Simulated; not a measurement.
**WO3 at a changed volume — ¹⁷O NMR of the central transition**

Cell: an entry of the Crystallography Open Database (COD), relaxed with PBE at fixed cell and then changed (volume scaled by 0.98, ions relaxed).

```cif
data_WO3
_symmetry_space_group_name_H-M 'P4/ncc:1'
_symmetry_Int_Tables_number 130
_cell_length_a 5.2530
_cell_length_b 5.2530
_cell_length_c 7.8098
_cell_angle_alpha 90.000
_cell_angle_beta 90.000
_cell_angle_gamma 90.000
loop_
_atom_site_label
_atom_site_type_symbol
_atom_site_symmetry_multiplicity
_atom_site_Wyckoff_symbol
_atom_site_fract_x
_atom_site_fract_y
_atom_site_fract_z
W W 4 c 0.5000 0.0000 0.2813
O5 O 8 f 0.2023 0.7977 0.2500
O13 O 4 c 0.5000 0.0000 0.0069
```

One atom of each set is listed.

The numbers come from a DFT calculation (PBE, plane waves and PAW, scalar-relativistic, 420 eV cutoff, Γ-centred 5×5×3 k-points, Fermi–Dirac smearing 0.02 eV).

¹⁷O has I = 5/2 and Q = -25.58 mb (Pyykkö 2018); at 18.8 T its Larmor frequency is ν₀ = 108.6 MHz. Only the quadrupole interaction is simulated: positions count from each site's isotropic chemical shift, and J coupling is left out, as are shift anisotropy and dipolar coupling, which fast spinning averages.

The O sites: O5 (8 atoms; 2 W at 1.91 Å, angle 159°); O13 (4 atoms; 2 W at 1.76–2.14 Å, angle 180°).

Fitted components of the simulated spectrum:

```
component  |C_Q| (MHz)     η
        A         1.08  0.00
        B         2.74  0.49
```

Question: Which site most likely gives which component?

Answer: By the calculation, A is O13, B is O5. An axis of threefold or higher order runs through O13, so V_zz lies along it and η is zero. Like point charges on the first shell alone (each adding as 1/d³) would put O13 above O5: the covalent part of each bond and the atoms beyond the first shell count as well.

Without spin–orbit coupling the gradients at and beside W can be off by some per cent, at some sites by more.

The run behind this (16 atoms in its input) needed 25 s (wall time) on 4 threads of Intel Xeon Platinum 8259CL (Skylake/Cascade Lake), with a peak memory of 0.85 GiB. Launch command: `dft run input.yaml --threads 4 --pin off --max-ram 8192MiB --backend cpu --events-out ev --progress --plain --runs-dir out`. The host was shared, so the time is rough. The program was a development build.
